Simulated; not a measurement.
All numbers below come from DFT PBE, scalar-relativistic, plane waves, PAW. All cells share a 420 eV cutoff and Γ-centred k meshes spaced at most about 0.3 Å⁻¹ (about 0.25 or finer for metals, 2π included). No spin polarisation.

These are static total energies at zero pressure.

Two forms of CdHg₃O₄ were relaxed alike.

A.

```xyz
8
Lattice="4.8867 0.0000 0.0000 0.0000 4.8867 0.0000 0.0000 0.0000 4.8867" Properties=species:S:1:pos:R:3 pbc="T T T"
Cd    0.0000    0.0000    0.0000
Hg    2.4434    0.0000    2.4434
Hg    2.4434    2.4434    0.0000
Hg    0.0000    2.4434    2.4434
O     0.0000    2.4434    0.0000
O     2.4434    2.4434    2.4434
O     0.0000    0.0000    2.4434
O     2.4434    0.0000    0.0000
```

B.

```xyz
8
Lattice="3.3777 -5.1336 0.0000 3.3777 5.1336 0.0000 0.0000 0.0000 3.4017" Properties=species:S:1:pos:R:3 pbc="T T T"
Cd    0.0000    0.0000    1.7009
Hg    1.6889    2.5668    0.0000
Hg    3.3777    0.0000    1.7009
Hg    1.6889   -2.5668    0.0000
O     5.0222    0.0000    0.0000
O     3.3777   -2.8324    1.7009
O     3.3777    2.8324    1.7009
O     1.7333    0.0000    0.0000
```

Question: Which arrangement of the elements on these sites is preferred, and by what margin?

Answer: They are level within the accuracy (5 meV/atom apart, with B the lower in these runs). The two share one framework of sites and differ in which element sits where. A has Cd and Hg ordered on rock salt sites, space group Pm-3m (No. 221), 14.6 Å³/atom and no gap on its mesh; B has Cd and Hg ordered on rock salt sites, space group Cmmm (No. 65), 14.7 Å³/atom and no gap. Counting O atoms around Cd and Hg (those within 1.25 times the shortest such distance or 1.15 times the sum of covalent radii, 1.27 where that leaves under three; a plus sign parts nearer from farther groups; the shortest distance is added where it exceeds 1.18 times the sum of covalent radii; a slash parts the counts of unlike sites), A has Cd 6, Hg 6 from 2.4 Å and B has Cd 6, Hg 4+2 from 2.4 Å/6 from 2.4 Å. Both come from invented guesses. Shaken at random and relaxed again, A came back.

The k mesh leaves some 4 meV/atom of noise in the energy of each metallic cell. Spin–orbit coupling, which can matter for Hg, is left out. Cells without such a test can be saddle points.
